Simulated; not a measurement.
## KBr with a K vacancy: Gradients around a point defect

Defect: a K vacancy, cell charge -1, 53 atoms; a supercell of KBr (rock salt type, Fm-3m) built from a structure deposited in the COD, with the ions relaxed around the defect (PBE).

```cif
data_K26Br27
_symmetry_space_group_name_H-M 'Fm-3m'
_symmetry_Int_Tables_number 225
_cell_length_a 19.8000
_cell_length_b 19.8000
_cell_length_c 19.8000
_cell_angle_alpha 90.000
_cell_angle_beta 90.000
_cell_angle_gamma 90.000
loop_
_atom_site_label
_atom_site_type_symbol
_atom_site_symmetry_multiplicity
_atom_site_Wyckoff_symbol
_atom_site_fract_x
_atom_site_fract_y
_atom_site_fract_z
K1 K 48 h 0.1637 0.1637 0.0000
K4 K 32 f 0.3335 0.1665 0.1665
K14 K 24 e 0.5000 0.5000 0.3338
Br27 Br 32 f 0.1673 0.1673 0.1673
Br29 Br 24 e 0.5000 0.5000 0.1732
Br31 Br 48 i 0.5000 0.3327 0.3327
Br40 Br 4 b 0.5000 0.5000 0.5000
```

One atom of each set is listed; the run and its k-mesh use a cell of 53 atoms with edges of 14.00, 14.00, 14.00 Å.

The vacancy sits at fractional position (0.0000, 0.0000, 0.0000).

Method: Kohn–Sham DFT, r2SCAN, plane waves and PAW, scalar-relativistic, 500 eV cutoff, Γ-centred 2×2×2 k-points, Fermi–Dirac smearing 0.01 eV, cell charge -1.

C_Q = eQV_zz/h, which is 24.18 MHz for Q = 1 b and V_zz = 10²¹ V/m²; η = (V_xx − V_yy)/V_zz.

Moments used: Q(79Br) = 308.7 mb; Q(39K) = 60.30 mb.

(1) List the sites by distance from the defect with their parameters.

Results:

(1) The run is not spin-polarised.

```csv
site,atoms alike,distance (Å),to the next image (Å),V_zz (10²¹ V/m²),η,C_Q (MHz)
Br29,6,3.43,11.83,-3.19,0.00,-23.8
K1,12,4.58,9.42,0.31,0.77,0.454
Br27,8,5.74,9.89,0.043,0.00,0.323
K14,6,6.61,10.43,-0.65,0.00,-0.946
Br31,12,7.37,7.37,-0.56,0.11,-4.21
K4,8,8.08,8.08,0.027,0.00,0.040
Br40,1,9.90,9.90,0.00,–,0
```

In the pure host every site is cubic and has no gradient, so all of these come from the defect and its images; values under about 0.05 can also be noise of the relaxation.

The defect repeats with the cell of 53 atoms, so it feels its images. Br31, K4 and Br40 lie about as near to a second image as to the first, so V_zz and η there (zeros too) aren't those beside a lone defect. A uniform background compensates the cell's charge.

Hardware: 4 threads of Intel Xeon Platinum 8375C CPU @ 2.90GHz (Ice Lake) (x86_64; 32 cores open to the job, memory cap 8.0 GiB, no GPU), a shared host with a load of 0.3 a core. Wall time 72 s, CPU time 4.4 min, peak memory 7.7 GiB.
